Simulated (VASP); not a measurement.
# Pd (an interface model) in VASP: single point with PBE

Aim: the single point of Pd (an interface model) with PBE.

Everything below comes from runs of VASP 6.6.1. Logs are shortened: lines on timing, memory, paths and dates and some standing lists are left out, and cuts for length are marked.

## (1) Starting point

The cell holds a interface, 12 atoms: a = 2.785 Å, b = 2.785 Å, c = 27.287 Å, α = 90.00°, β = 90.00°, γ = 120.00°.

The cell was built by a generator and needn't be a form met in nature.

## (2) Single point, PBE

Contents of INCAR:

```
ALGO = Fast
EDIFF = 1E-7
ENCUT = 520
GGA = PE
ISIF = 2
ISMEAR = 1
KPAR = 4
LASPH = True
LCHARG = False
LREAL = False
LWAVE = False
NBANDS = 72
NELM = 60
PREC = Accurate
SIGMA = 0.1
```

Contents of KPOINTS:

```
k-points
0
Gamma
  19 19 3
```

Contents of POSCAR:

```
Pd
1.0
    2.7849541900      0.0000000000      0.0000000000
   -1.3924771500      2.4118411400      0.0000000000
    0.0000000000      0.0000000000     27.2868674600
Pd
12
Direct
    0.0000000000      0.0000000000      0.0000000000
    0.3333330000      0.6666670000      0.0833333300
    0.6666670000      0.3333330000      0.1666666600
    0.0000000000      0.0000000000      0.2499999900
    0.3333330000      0.6666670000      0.3333333200
    0.6666670000      0.3333330000      0.4166666500
    0.0000000000      0.0000000000      0.4999999800
    0.6666670000      0.3333330000      0.5833333100
    0.3333330000      0.6666670000      0.6666666400
    0.0000000000      0.0000000000      0.7499999700
    0.6666670000      0.3333330000      0.8333333000
    0.3333330000      0.6666670000      0.9166666300
```

Potentials or basis: VASP PAW PBE potentials, release 64 (Pd).

On the command line:

```
cat potpaw_PBE.64/Pd/POTCAR > POTCAR
mpirun -np 4 vasp_std > vasp.out
```

OUTCAR:

```text
EDIFF = 1E-7
   ENCUT = 520
   GGA = PE
   ISIF = 2
   ISMEAR = 1
   LASPH = True
   LREAL = False
   NELM = 60
   PREC = Accurate

 ion  position               nearest neighbor table
   1  0.000  0.000  0.000-   2 2.78  12 2.78   2 2.78   2 2.78  12 2.78  12 2.78
   2  0.333  0.667  0.083-   3 2.78   1 2.78   3 2.78   1 2.78   1 2.78   3 2.78
   3  0.667  0.333  0.167-   2 2.78   4 2.78   2 2.78   4 2.78   4 2.78   2 2.78
   4  0.000  0.000  0.250-   3 2.78   5 2.78   3 2.78   5 2.78   3 2.78   5 2.78
   5  0.333  0.667  0.333-   6 2.78   4 2.78   6 2.78   4 2.78   4 2.78   6 2.78
   6  0.667  0.333  0.417-   5 2.78   7 2.78   5 2.78   7 2.78   7 2.78   5 2.78
   7  0.000  0.000  0.500-   6 2.78   8 2.78   6 2.78   8 2.78   6 2.78   8 2.78
   8  0.667  0.333  0.583-   9 2.78   7 2.78   9 2.78   7 2.78   7 2.78   9 2.78
   9  0.333  0.667  0.667-   8 2.78  10 2.78   8 2.78  10 2.78  10 2.78   8 2.78
  10  0.000  0.000  0.750-   9 2.78  11 2.78   9 2.78  11 2.78   9 2.78  11 2.78
  11  0.667  0.333  0.833-  12 2.78  10 2.78  12 2.78  10 2.78  10 2.78  12 2.78
  12  0.333  0.667  0.917-  11 2.78  11 2.78   1 2.78   1 2.78   1 2.78  11 2.78

  LATTYP: Found a hexagonal cell.
 ALAT       =     2.7849541900
 C/A-ratio  =     9.7979591758

  Lattice vectors:

 A1 = (   2.7849541900,   0.0000000000,   0.0000000000)
 A2 = (  -1.3924771500,   2.4118411400,   0.0000000000)
 A3 = (   0.0000000000,   0.0000000000,  27.2868674600)

Analysis of symmetry for initial positions (statically):
=====================================================================
 Subroutine PRICEL returns:
 Original cell was already a primitive cell.

 Routine SETGRP: Setting up the symmetry group for a
 hexagonal supercell.

 Subroutine GETGRP returns: Found 24 space group operations
 (whereof 12 operations were pure point group operations)
 out of a pool of 24 trial point group operations.

The static configuration has the point symmetry D_3h.
 The point group associated with its full space group is D_6h.

Analysis of symmetry for dynamics (positions and initial velocities):
=====================================================================
 Subroutine PRICEL returns:
 Original cell was already a primitive cell.

 Routine SETGRP: Setting up the symmetry group for a
 hexagonal supercell.

 Subroutine GETGRP returns: Found 24 space group operations
 (whereof 12 operations were pure point group operations)
 out of a pool of 24 trial point group operations.

The dynamic configuration has the point symmetry D_3h.
 The point group associated with its full space group is D_6h.

 Subroutine INISYM returns: Found 24 space group operations
 (whereof 12 operations are pure point group operations),
 and found     1 'primitive' translations

----------------------------------------------------------------------------------------

                                     Primitive cell

  volume of cell :     183.2823

  direct lattice vectors                    reciprocal lattice vectors
     2.784954190  0.000000000  0.000000000     0.359072334  0.207310511  0.000000000
    -1.392477150  2.411841140  0.000000000     0.000000000  0.414621006  0.000000000
     0.000000000  0.000000000 27.286867460     0.000000000  0.000000000  0.036647666

  length of vectors
     2.784954190  2.784954272 27.286867460     0.414621018  0.414621006  0.036647666

  position of ions in fractional coordinates (direct lattice)
     0.000000000  0.000000000  0.000000000
     0.333333000  0.666667000  0.083333330
     0.666667000  0.333333000  0.166666660
     0.000000000  0.000000000  0.249999990
     0.333333000  0.666667000  0.333333320
     0.666667000  0.333333000  0.416666650
     0.000000000  0.000000000  0.499999980
     0.666667000  0.333333000  0.583333310
     0.333333000  0.666667000  0.666666640
     0.000000000  0.000000000  0.749999970
     0.666667000  0.333333000  0.833333300
     0.333333000  0.666667000  0.916666630

  ion indices of the primitive-cell ions
   primitive index   ion index
                 1           1
                 2           2
                 3           3
                 4           4
                 5           5
                 6           6
                 7           7
                 8           8
                 9           9
                10          10
                11          11
                12          12

----------------------------------------------------------------------------------------

 KPOINTS: k-points

Automatic generation of k-mesh.
 Grid dimensions read from file:
 generate k-points for:   19   19    3

 Generating k-lattice:

  Cartesian coordinates                     Fractional coordinates (reciprocal lattice)
     0.018898544  0.010911080  0.000000000     0.052631579  0.000000000  0.000000000
     0.000000000  0.021822158  0.000000000     0.000000000  0.052631579  0.000000000
     0.000000000  0.000000000  0.012215889     0.000000000  0.000000000  0.333333333

  Length of vectors
     0.021822159  0.021822158  0.012215889

  Shift w.r.t. Gamma in fractional coordinates (k-lattice)
     0.000000000  0.000000000  0.000000000

 Subroutine IBZKPT returns following result:
 ===========================================

 Found     80 irreducible k-points:

 Following reciprocal coordinates:
            Coordinates               Weight
  0.000000  0.000000  0.000000      1.000000
  0.052632  0.000000  0.000000      6.000000
  0.105263  0.000000  0.000000      6.000000
  0.157895  0.000000  0.000000      6.000000
  0.210526  0.000000  0.000000      6.000000
  0.263158  0.000000  0.000000      6.000000
[... 16 lines left out ...]
  0.263158  0.105263  0.000000     12.000000
  0.315789  0.105263  0.000000     12.000000
 [... further k-points ...]
   k-points           NKPTS =     80   k-points in BZ     NKDIM =     80   number of bands    NBANDS=     72
   number of dos      NEDOS =    301   number of ions     NIONS =     12
   total plane-waves  NPLWV = 120960
   dimension x,y,z NGX =    24 NGY =   24 NGZ =  210
   dimension x,y,z NGXF=    48 NGYF=   48 NGZF=  420
   ions per type =              12
   NGX,Y,Z   is equivalent  to a cutoff of  14.33, 14.33, 12.79 a.u.
   NGXF,Y,Z  is equivalent  to a cutoff of  28.65, 28.65, 25.59 a.u.
 SYSTEM =  unknown system
   PREC   = accura    normal or accurate (medium, high low for compatibility)
   ISTART =      0    job   : 0-new  1-cont  2-samecut
   ICHARG =      2    charge: 1-file 2-atom 10-const
   ISPIN  =      1    spin polarized calculation?
   LNONCOLLINEAR =      F non collinear calculations
   LSORBIT =      F    spin-orbit coupling
   LASPH  =      T    aspherical Exc in radial PAW
   ENCUT  =  520.0 eV  38.22 Ry    6.18 a.u.   5.18  5.18 50.74*2*pi/ulx,y,z
   NELM   =     60;   NELMIN=  2; NELMDL= -5     # of ELM steps
   EDIFF  = 0.1E-06   stopping-criterion for ELM
   LREAL  =      F    real-space projection
   EDIFFG = 0.1E-05   stopping-criterion for IOM
   NSW    =      0    number of steps for IOM
   IBRION =     -1    ionic relax: 0-MD 1-quasi-New 2-CG
   NFREE  =      0    steps in history (QN), initial steepest desc. (CG)
   ISIF   =      2    stress and relaxation
   ISYM   =      2    0-nonsym 1-usesym 2-fastsym
   POTIM  = 0.5000    time-step for ionic-motion
   TEBEG  =    0.0;   TEEND  =   0.0 temperature during run
   PSTRESS=    0.0 pullay stress
   NELECT =     120.0000    total number of electrons
   NUPDOWN=      -1.0000    fix difference up-down
   EMIN   =  10.00;   EMAX   =-10.00  energy-range for DOS
   EFERMI =   0.00;   METHOD = LEGACY
   ISMEAR =     1;   SIGMA  =   0.10  broadening in eV -4-tet -1-fermi 0-gaus
   EFERMI_NEDOS =   21; number of points for ismear=-14 and -15
   IALGO  =     68    algorithm
   IMIX   =      4    mixing-type and parameters
     AMIX     =   0.40;   BMIX     =  1.00
     AMIX_MAG =   1.60;   BMIX_MAG =  1.00
  volume/ion in A,a.u.               =      15.27       103.07
  Fermi-wavevector in a.u.,A,eV,Ry     =   1.421549  2.686338 27.494666  2.020801
  Thomas-Fermi vector in A             =   2.542347
   LORBIT       =      0    0 simple, 1 ext, 2 COOP (PROOUT), +10 PAW based schemes
   GGA     = PE    functional components
   LHFCALC =     F    Hartree Fock is set to
   AEXX    =    0.0000 exact exchange contribution
   IVDW    =     0    specifies the selected vdW correction
   LEPSILON=     F    determine dielectric tensor
   LRPA    =     F    only Hartree local field effects (RPA)
 non-spin polarized calculation
 RMM-DIIS sequential band-by-band and
 Methfessel and Paxton  Order N= 1 SIGMA  =   0.10
  energy-cutoff  :      520.00
  volume of cell :      183.28
 maximum number of plane-waves:      4975
 NGX is ok and might be reduce to    24
   NGX = 11   NGY = 11   NGZ =101

 number of electron     120.0000061 magnetization

 Free energy of the ion-electron system (eV)
  ---------------------------------------------------
  ext. energy  EPLUGINS =         0.00000000
  ---------------------------------------------------
  free energy    TOTEN  =       -62.53137587 eV

  energy without entropy =      -62.52608823  energy(sigma->0) =      -62.52961332

 E-fermi :   9.2064     XC(G=0): -12.9673

 val. band max:        9.2064450267   @ k =   0.3684   0.2105   0.3333
 cond. band min:       9.2065512340   @ k =   0.2632   0.1053   0.0000
 fundamental gap:      0.0001062073
 Fermi energy:         9.2064486542

 k-point     1 :       0.0000    0.0000    0.0000
  band No.  band energies     occupation
      1       2.3326      2.00000
      2       2.5721      2.00000
      3       2.5785      2.00000
      4       3.2326      2.00000
      5       3.2372      2.00000
      6       3.9836      2.00000
[... 64 lines left out ...]
     71       9.2885      0.00972
     72      10.2993     -0.00000
[... 1723 lines left out ...]
     71      14.8863      0.00000
     72      16.8534      0.00000

 [... further k-points ...]

------------------------ aborting loop because EDIFF is reached ----------------------------------------

  FORCE on cell =-STRESS in cart. coord.  units (eV):
  Direction    XX          YY          ZZ          XY          YZ          ZX
  --------------------------------------------------------------------------------------
  -------------------------------------------------------------------------------------
  Total        0.1364468      0.1364468      0.7503496     -0.0000000      0.0000000     -0.0000000
  in kB        1.1927613      1.1927614      6.5592438     -0.0000000      0.0000000     -0.0000000
  external PRESSURE =       2.9815888 kB  Pullay stress =       0.0000000 kB

 VOLUME and BASIS-vectors are now :
 -----------------------------------------------------------------------------
  energy-cutoff  :      520.00
  volume of cell :      183.28
      direct lattice vectors                 reciprocal lattice vectors
     2.784954190  0.000000000  0.000000000     0.359072334  0.207310511  0.000000000
    -1.392477150  2.411841140  0.000000000     0.000000000  0.414621006  0.000000000
     0.000000000  0.000000000 27.286867460     0.000000000  0.000000000  0.036647666

 POSITION                                       TOTAL-FORCE (eV/Angst)
 -----------------------------------------------------------------------------------
      0.00000      0.00000      0.00000        -0.000000     -0.000000     -0.000000
     -0.00000      1.60789      2.27391         0.000000      0.000000      0.064789
      1.39248      0.80395      4.54781        -0.000000      0.000000     -0.002685
      0.00000      0.00000      6.82172        -0.000000     -0.000000     -0.000000
     -0.00000      1.60789      9.09562        -0.000000      0.000000      0.002685
      1.39248      0.80395     11.36953        -0.000000     -0.000000     -0.064789
      0.00000      0.00000     13.64343        -0.000000      0.000000     -0.000000
      1.39248      0.80395     15.91734        -0.000000     -0.000000      0.064789
     -0.00000      1.60789     18.19124        -0.000000      0.000000     -0.002685
      0.00000      0.00000     20.46515        -0.000000      0.000000     -0.000000
      1.39248      0.80395     22.73906        -0.000000      0.000000      0.002685
     -0.00000      1.60789     25.01296         0.000000      0.000000     -0.064789
 -----------------------------------------------------------------------------------
    total drift:                                0.000000      0.000000      0.001278

  FREE ENERGIE OF THE ION-ELECTRON SYSTEM (eV)
  ---------------------------------------------------
  free  energy   TOTEN  =       -62.5313758703 eV

  energy  without entropy=      -62.5260882326  energy(sigma->0) =      -62.52961332
```

Wall time 20 min (4 MPI ranks of AMD EPYC 7R43 (Zen 3), shared host); peak memory 0.79 GiB.

What came out:

| Property | Result |
| --- | --- |
| Free energy | -62.5314 eV |
| Pressure | 0.3 GPa |
| Largest force | 0.065 eV/Å |
| Band gap on the k mesh | none (metal or under the smearing width) |

Forces on the atoms (eV/Å):
```
Pd   0.000  0.000  0.000
Pd   0.000  0.000  0.065
Pd   0.000  0.000 -0.003
Pd   0.000  0.000  0.000
Pd   0.000  0.000  0.003
Pd   0.000  0.000 -0.065
Pd   0.000  0.000  0.000
Pd   0.000  0.000  0.065
Pd   0.000  0.000 -0.003
Pd   0.000  0.000  0.000
Pd   0.000  0.000  0.003
Pd   0.000  0.000 -0.065
```
